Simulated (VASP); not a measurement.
Crystal: YRh.

```
CELL_PARAMETERS angstrom
0.00000 2.72973 2.72973
2.72973 0.00000 2.72973
2.72973 2.72973 0.00000
ATOMIC_POSITIONS crystal
Y 0.50000 0.50000 0.50000
Rh 0.00000 0.00000 0.00000
```

The cell was built by a generator and needn't be a form met in nature.

Base run:

- Program: VASP 6.6.1
- Functional: PBE
- Potentials or basis: VASP PAW PBE potentials, release 64 (Y_sv, Rh_pv)
- Cutoff: 520 eV
- k mesh: 6 × 6 × 6
- Occupations: fermi-dirac, width 0.1 eV
- Spin: no spin polarisation

Its results: band gap on the k mesh 0.64 eV, indirect (least direct gap 0.80 eV); pressure 10.1 GPa.

The run is repeated on the same cell with these changes: functional from PBE to revPBE. What comes out?

Band gap on the k mesh 0.64 eV, indirect (least direct gap 0.80 eV); pressure 12.1 GPa.

revPBE binds less tightly than PBE, so the same cell stands under more pressure.

Caveats: the PAW data sets were made with another functional, which shifts forces and pressure a little (some runs).

A k mesh can miss the band edges.

Wall time of the runs with 2 atoms in the input: PBE single point, 9.6 s; revPBE single point, 9.8 s. They ran on one MPI rank of Intel Xeon 6975P-C (Granite Rapids). Launch command: `mpirun -np 1 vasp_std > vasp.out`. Each time covers all that its run computed. The hosts were shared with other jobs.
